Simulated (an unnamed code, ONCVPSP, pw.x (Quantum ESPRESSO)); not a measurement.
## From atom to crystal: ONCV potential for W (Z = 74)

| Item | Value |
| --- | --- |
| Element | tungsten |
| Generator | ONCVPSP 4.0.1.1 (patched build) |
| Type | optimised norm-conserving Vanderbilt (ONCV) |
| Functional | PBE |
| Relativity | scalar-relativistic |
| Frozen core | [Kr] 4d10 4f14 |
| Valence charge | 14 |
| Reference configuration | 5s2 5p6 5d4 6s2 |
| Partial waves | 5s+6s: rc 1.95 bohr, ncon 4, nbas 7, qcut 7.5 1/bohr, 3 projectors, debl 1.2 Ha; 5p: rc 1.55 bohr, ncon 4, nbas 8, qcut 8.2 1/bohr, 2 projectors, debl 1.2 Ha; 5d: rc 2.50 bohr, ncon 4, nbas 9, qcut 5.1 1/bohr, 1 projector |
| Local potential | polynomial inside 1.30 bohr (lpopt 3, dvloc0 1 Ha) |
| Core correction | none |

In the p channel the program set the typed energies aside and used -1.588, 0.250 Ha.

Atomic tests: cutoffs needed: 25 Ha and 29 Ha (the cutoffs (Ha) at which the residual kinetic energy of the hardest occupied pseudo-wave falls to 1 and 0.1 mHa per electron); ghost test: no bound ghost flagged; GHOST(+) flagged for s at 395.6 eV; configuration tests: 1 of 4 tests not solved or not reliable.

Crystal test: sc W in pw.x 7.5, no spin, 12³ k-points, Fermi–Dirac smearing 0.01 Ry, cutoffs 70/280 Ry. The reference is all-electron LAPW (unnamed code) with the same functional, mesh and smearing; V0 and B0 come from Birch–Murnaghan fits to the pressures at five volumes. Errors are pseudo minus all-electron; Δ is the rms difference of the E(V) curves that follow from these fits, minima aligned, over ±6 % about the mean V0. Mesh and smearing are coarse, so the numbers serve the comparison and aren't converged zero-temperature values; the lattice is a test structure that the element need not adopt.

```csv
V (Å³/atom),P all-electron (GPa),P pseudo (GPa)
17.612,9.79,7.27
18.076,3.46,1.25
18.539,-2.09,-4.04
19.002,-6.95,-8.68
19.466,-11.21,-12.75
```

All-electron: a0 = 2.638 Å (V0 = 18.36 Å³/atom), B0 = 216.4 GPa.

Pseudopotential: mean pressure error (GPa): -1.99; a0 (Å): 2.629; a0 error (%): -0.32; B0 error (%): -0.8; Δ (meV/atom): 8.5. Atomic configuration tests: 1 of 4 tests not solved or not reliable.

Question: At the middle volume, how do free energy and pressure move when the wave cutoff is lowered (ecutrho kept at four times it)?

Answer:

| cutoff (Ry) | shift of F (meV/atom) | shift of P (GPa) |
| --- | --- | --- |
| 32 | +2388.6 | -45.50 |
| 42 | +641.8 | -24.62 |
| 56 | +37.0 | -3.06 |

The run at the middle volume (84 k-points, 8 iterations) took about 29 s on one core of a shared host (Neoverse-N1, 64 threads, 124 GiB, load 55).
